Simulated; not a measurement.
5 guesses for HoZnO2 and where they end

Method: DFT PBE, scalar-relativistic, plane waves, PAW, and for the lanthanide a 4f-in-core norm-conserving potential. Settings: cutoff 690 eV, Γ-centred meshes spaced at most about 0.3 Å⁻¹, and about 0.25 Å⁻¹ or finer for metals (2π included), Gaussian smearing. No spin polarisation in the final relaxations.

Each guess was relaxed in cell and atoms at zero pressure, within the symmetry of its start. Temperature and zero-point effects are left out. Coordination counts O atoms around Ho and Zn (those within 1.25 times the shortest such distance or 1.15 times the sum of covalent radii, 1.27 where that leaves under three; the shortest distance is added where it exceeds 1.18 times the sum of covalent radii).

| guess | made from | start group | V start (Å³/atom) | end group | V end (Å³/atom) | coordination at the end | gap on mesh (eV) | E over the lowest end (meV/atom) |
| --- | --- | --- | --- | --- | --- | --- | --- | --- |
| 1 | random cell | P6/mmm | 15.6 | P6/mmm | 28.0 | Ho 2, Zn 2 | 0 | 783 |
| 2 | HoFeC2 type | Amm2 | 11.6 | P4/mmm | 12.4 | Ho 8, Zn 4 | 0 | 122 |
| 3 | random cell | I4/mmm | 26.3 | ? | ? | ? | ? | ? |
| 4 | TaInSe2 type | P-6m2 | 13.9 | P-6m2 | 15.6 | Ho 6, Zn 2 | 0 | 0 |
| 5 | NaCeS2 type | P4/mmm | 13.7 | P4/mmm | 13.0 | Ho 6, Zn 6 from 2.3 Å | 0 | 83 |

Guess 3 as it starts:

```cif
data_structure
_symmetry_space_group_name_H-M 'I4/mmm'
_symmetry_Int_Tables_number 139
_cell_length_a 6.8149
_cell_length_b 6.8149
_cell_length_c 4.5368
_cell_angle_alpha 90.000
_cell_angle_beta 90.000
_cell_angle_gamma 90.000
_cell_volume 210.70
loop_
_atom_site_label
_atom_site_type_symbol
_atom_site_symmetry_multiplicity
_atom_site_Wyckoff_symbol
_atom_site_fract_x
_atom_site_fract_y
_atom_site_fract_z
_atom_site_occupancy
Ho1 Ho 2 a 0.00000 0.00000 0.00000 1
Zn1 Zn 2 b 0.00000 0.00000 0.50000 1
O1 O 4 e 0.00000 0.00000 0.26861 1
```

Q: Fill in the missing row: what does this guess relax into, and where does it rank?

A: It ends in space group I4/mmm (No. 139), with a = 4.985 Å, c = 7.609 Å, 23.6 Å³/atom and no gap. It lies 0.87 eV/atom over the lowest end, above guess 1 and so the highest of the set. Counting O atoms around Ho and Zn, this end has Ho 2, Zn 2 and the lowest (guess 4) has Ho 6, Zn 2.

```xyz
4
Lattice="-2.4924 2.4924 3.8047 2.4924 -2.4924 3.8047 2.4924 2.4924 -3.8047" Properties=species:S:1:pos:R:3 pbc="T T T"
Ho    0.0000    0.0000    0.0000
Zn    0.0000    0.0000    3.8047
O     0.0000    0.0000    2.0437
O     0.0000    0.0000    5.5656
```

Energies over the elements count from the elements' standard structures at the same level (O₂ as a molecule), with no fitted energy shifts.

Q: Is the lowest end bound against the elements?

A: Yes: its formation energy is −2.13 eV/atom. It lies below the elements, which doesn't yet make it stable against other compounds or structures.

In P-6m2, P4/mmm at 13.0 Å³/atom, P4/mmm at 12.4 Å³/atom, P6/mmm, I4/mmm an odd number of valence electrons (the lanthanide is held trivalent, its 4f shell in the core) allows no gap without spin; another valence of the lanthanide, a larger cell or a magnetic state could open one. A magnetic state wasn't ruled out in cells without spin, among them I4/mmm. Cells relaxed within their symmetry can be saddle points. A lower structure may well exist outside this small set. Some candidate types were left out of the draw beforehand, so a known form may be missing.

The lanthanide is trivalent by construction, without f bands, f moments or other valences. The reference runs of the other elements, and any phases without the lanthanide, used 420 eV, which shifts energies against them by under 10 meV/atom. The lanthanide's reference is the lowest of its hcp, dhcp and fcc cells.

Timing: 5 of the runs behind this (PBE cell relaxation; inputs of 4 atoms) took 1.7 to 5.8 min of wall time each (median 2.2 min), on one thread of Arm Neoverse V1. Launch command: `dft run input.yaml --threads 1 --pin off --max-ram 2560MiB --backend cpu --events-out ev --progress --plain --runs-dir out`. The hosts were shared, and the program was a development build.
